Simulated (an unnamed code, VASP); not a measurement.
**Two plane-wave programs on Sr**

```
CELL_PARAMETERS angstrom
0.00000 3.21951 3.21951
3.21951 0.00000 3.21951
3.21951 3.21951 0.00000
ATOMIC_POSITIONS crystal
Sr 0.00000 0.00000 0.00000
Sr 0.25000 0.25000 0.25000
```

Alike in both runs: task relaxation of cell and atoms; functional PBE; k mesh 11 × 11 × 11; occupations fermi-dirac, width 0.08 eV; no spin polarisation.

|  | VASP | unnamed code |
| --- | --- | --- |
| version | VASP 6.6.1 | unnamed code |
| potentials or method | VASP PAW PBE potentials, release 64 (Sr_sv) | PAW with the unnamed code's default frozen-core files, scalar-relativistic |
| plane-wave cutoff (eV) | 600 | 420 |
| valence electrons in the cell | 20 | 20 |

VASP gave:

* relaxed volume (Å³/atom): 108.41
* relaxed cell length with the largest relative difference (Å): 6.743
* energy change over the relaxation (meV/atom): -981

Task: What did the unnamed code give for the same quantities?

Result: Relaxed volume (Å³/atom): 111.22; relaxed cell length with the largest relative difference (Å): 6.801; energy change over the relaxation (meV/atom): -985.

Caveats: the volume moved by over 15 % (VASP).
